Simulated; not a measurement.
HfTi₃O₈ on the sites of tetragonal HfO2 (relaxed group Pmm2) (no longer in that coordination) was relaxed with 3 functionals in a PAW code, cell and atoms free, the symmetry of the start kept (meshes: PBE 6×4×6, r2SCAN 6×4×4, PBEsol 6×4×4). The structure was generated, not taken from experiment, and needn't be the ground state; spin polarisation is off.

The PBEsol result:
```cif
data_structure
_symmetry_space_group_name_H-M 'Pmm2'
_symmetry_Int_Tables_number 25
_cell_length_a 3.7345
_cell_length_b 6.2196
_cell_length_c 5.7429
_cell_angle_alpha 90.000
_cell_angle_beta 90.000
_cell_angle_gamma 90.000
_cell_volume 133.39
loop_
_atom_site_label
_atom_site_type_symbol
_atom_site_symmetry_multiplicity
_atom_site_Wyckoff_symbol
_atom_site_fract_x
_atom_site_fract_y
_atom_site_fract_z
_atom_site_occupancy
Ti1 Ti 1 c 0.50000 0.00000 0.56232 1
Ti2 Ti 2 g 0.00000 0.75157 0.94840 1
O1 O 2 h 0.50000 0.77371 0.36996 1
O2 O 1 a 0.00000 0.00000 0.11150 1
O3 O 1 a 0.00000 0.00000 0.67178 1
O4 O 2 h 0.50000 0.74791 0.83851 1
Hf1 Hf 1 d 0.50000 0.50000 0.54066 1
O5 O 1 b 0.00000 0.50000 0.12467 1
O6 O 1 b 0.00000 0.50000 0.67534 1
```

Space group Pmm2 (No. 25), orthorhombic; conventional cell a = 3.734 Å, b = 6.220 Å, c = 5.743 Å, 11.12 Å³ an atom. Ti has 6 O at 1.79–2.23 Å; Ti has 6 O at 1.81–2.22 Å; O has 1 Ti at 1.79 Å and 1 Hf at 1.96 Å; O has 2 Ti at 1.81 Å; O has 4 Ti at 1.97–2.22 Å; O has 3 Ti at 1.97–2.23 Å and 1 Hf at 2.30 Å; Hf has 6 O at 1.96–2.30 Å; O has 2 Ti at 1.86 Å (further sites aren't listed).

Problem. What lattice does r2SCAN give?

Solution. a = 3.727 Å, b = 6.271 Å, c = 5.684 Å; the volume differs by -0.4 % from PBEsol's. Ti is surrounded by 6 O at 1.79–2.25 Å; Ti is surrounded by 6 O at 1.81–2.24 Å; O is surrounded by 1 Ti at 1.79 Å and 1 Hf at 1.97 Å (further sites aren't listed).

Problem. How does the cell change with PBE?

Solution. a = 3.803 Å, b = 6.200 Å, c = 6.504 Å; the volume differs by +14.9 % from PBEsol's. Ti has 6 O at 1.80–2.27 Å; Ti has 6 O at 1.83–2.24 Å and 2 Ti at 3.06–3.14 Å; O has 1 Ti at 1.80 Å and 1 Hf at 1.98 Å (further sites aren't listed).

Problem. Held at the r2SCAN cell, what mean stress does PBE find, and does its sign point to its own minimum?

Solution. Yes. PBE +5.14 GPa, and its relaxed volume is +15.4 % from r2SCAN's. Compression counts positive, so a positive stress asks for a larger cell.

Wall time of the runs with 12 atoms in the input: PBE band structure, 5.5 s; r2SCAN relaxation, 33 s; PBE relaxation, 62 s; PBEsol relaxation, 63 s. They ran on one NVIDIA H100 GPU, with 2 threads of AMD EPYC 7R13 (Zen 3). Each time covers all that its run computed. The hosts were shared with other jobs. The program was a development build.
